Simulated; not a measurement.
The elements of this relaxed trial crystal are hidden behind letters.

```
lattice vectors (Å)
   2.7336    0.0000    0.0000
   0.0000    2.7336    0.0000
   0.0000    0.0000    8.3945
fractional positions
X 0.0000 0.0000 0.5000
X 0.5000 0.5000 0.2295
X 0.5000 0.5000 0.7705
Z 0.0000 0.0000 0.0000
```

The calculation used DFT PBE, scalar-relativistic, plane waves, PAW. The final run on the 4-atom cell used 420 eV, a Γ-centred 14×14×4 mesh, 0.10 eV smearing and no spin polarisation.

| Quantity | Value |
| --- | --- |
| Space group | P4/mmm (No. 123) |
| Conventional cell | a = 2.734 Å, c = 8.394 Å |
| Volume per atom | 15.68 Å³ |
| Density | 12.66 g/cm³ |
| Energy over the elements | +0.17 eV/atom |
| Gap on the 14×14×4 mesh of the 4-atom cell | 0 eV (a metal) |

Energies are uncorrected and count from the elements' standard states at the same level.

Q: X is a d-block element of period 5 and Z is a d-block element of period 6. Which elements are they?

A: X = Mo, Z = Os, so the formula is Mo3Os. Density times volume gives a mean mass of 12.66 × 15.68/1.6605 = 119.5 u per atom, and this set has 119.5 u. Around Mo on a site of symmetry 4/mmm lie 4 Mo at 2.73 Å and 8 Mo at 2.98 Å; around Mo on a site of symmetry 4mm lie 4 Os at 2.73 Å, 4 Mo at 2.73 Å and 4 Mo at 2.98 Å; Os is surrounded by 8 Mo at 2.73 Å and 4 Os at 2.73 Å. Other sets within the hints have nearly the same mass, so mass alone doesn't settle it; this one was computed.

These runs have no spin–orbit coupling, which can matter for Os. A structure relaxed within its symmetry needn't be a true minimum. Another cell of the same search, in Pm-3n, lies 162 meV/atom lower, so this cell isn't the stable form at this level.

Wall-clock times, where recorded: PBE single point (4 atoms), 7.7 s; PBE cell relaxation (3 runs, 4 to 8 atoms), 11 to 51 s each. They ran on one thread of Intel Xeon Platinum 8259CL (Skylake/Cascade Lake). Launch command: `dft run input.yaml --threads 1 --pin off --max-ram 2560MiB --backend cpu --events-out ev --progress --plain --runs-dir out`. This isn't a like-for-like benchmark. The hosts were shared, and the program was a development build.
